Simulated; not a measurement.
Two states of MnAs

```
Mn As
1.0
     5.26526    2.63263    2.63263
     2.63263    5.26526    2.63263
     2.63263    2.63263    5.26526
Mn As
2 2
Direct
  0.00000 0.00000 0.00000
  0.50000 0.50000 0.50000
  0.25000 0.25000 0.25000
  0.75000 0.75000 0.75000
```

The numbers come from plane-wave PAW DFT: r2SCAN, with U_eff = 2.93 eV on Mn d (all-electron-ortho-atomic projectors), 500 eV, 6×6×6 Γ-centred k points, fermi-dirac occupations (width 0.0625 eV). Nothing was relaxed.

State A: Mn1 up, Mn2 down (collinear spin). State B: Mn1 up, Mn2 up, As3 down, As4 down (collinear spin).

Question: Compare the two self-consistent states.

Answer: State B is lower by 220.1 meV an atom at zero smearing; in free energy at this smearing B lies -217.3 meV an atom from A.

```
state  free energy (meV/atom)  largest moment in a small sphere (μB)  net moment (μB/cell)  gap on mesh (eV)  pressure (GPa)  largest force (eV/Å)
    A                   217.3                                   4.25                  0.00             metal             5.7                  0.00
    B                     0.0                                   4.27                  8.07             metal             4.2                  0.00
```

Origin: a known structure type with other elements, at an estimated volume, so it need not be a known compound. Caveats: the k mesh is coarse if the cell is a metal.

Of two timed runs behind this (inputs of 4 atoms), the shorter took 71 s of wall time and the longer 82 s, on one thread (processor not recorded). The program was a development build.
